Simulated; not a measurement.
This run works on a generated trial structure, not on a known crystal.

Input and command of a plane-wave DFT calculation:

```yaml
crystal:
  lattice:
    - [1.9205705848, -3.2104606417, 0.0]
    - [1.9205705848, 3.2104606417, 0.0]
    - [0.0, 0.0, 6.6446112081]
  atoms:
    - { symbol: La, position: [0.0, 0.0, 0.5] }
    - { symbol: Ta, position: [0.5, 0.5, 0.0] }
    - { symbol: O, position: [0.5, 0.5, 0.6964076824] }
    - { symbol: O, position: [0.5, 0.5, 0.3035923176] }
    - { symbol: O, position: [0.1677821345, 0.8322178655, 0.0] }
    - { symbol: O, position: [0.8322178655, 0.1677821345, 0.0] }
basis:
  ecutwfc: 420
kpoints:
  mp_grid: { grid: [12, 12, 6] }
hamiltonian:
  xc: pbe
scf:
  occupations: { method: gaussian, width: 0.1 }
output:
  forces: true
  stress: true
  eigenvalues: true
relax:
  adjacent_minimum: "off"
  f_tol: 0.01
  max_steps: 80
  cell: { stress_tol: 0.05 }
```

```bash
dft run input.yaml --threads 1 --pin off --max-ram 2560MiB --backend cpu --events-out ev --progress --plain --runs-dir out
```

Processor: Arm Neoverse V1, 1 thread, on a host shared with other jobs.

Question: How long does it run, and how much memory does it take?

Answer: About 2.6 min, peak memory 0.59 GiB. It solves 30 bands at 172 k points (after reduction by symmetry) with about 1607 plane waves (on the last cell), in 30 SCF iterations over 5 ionic steps.
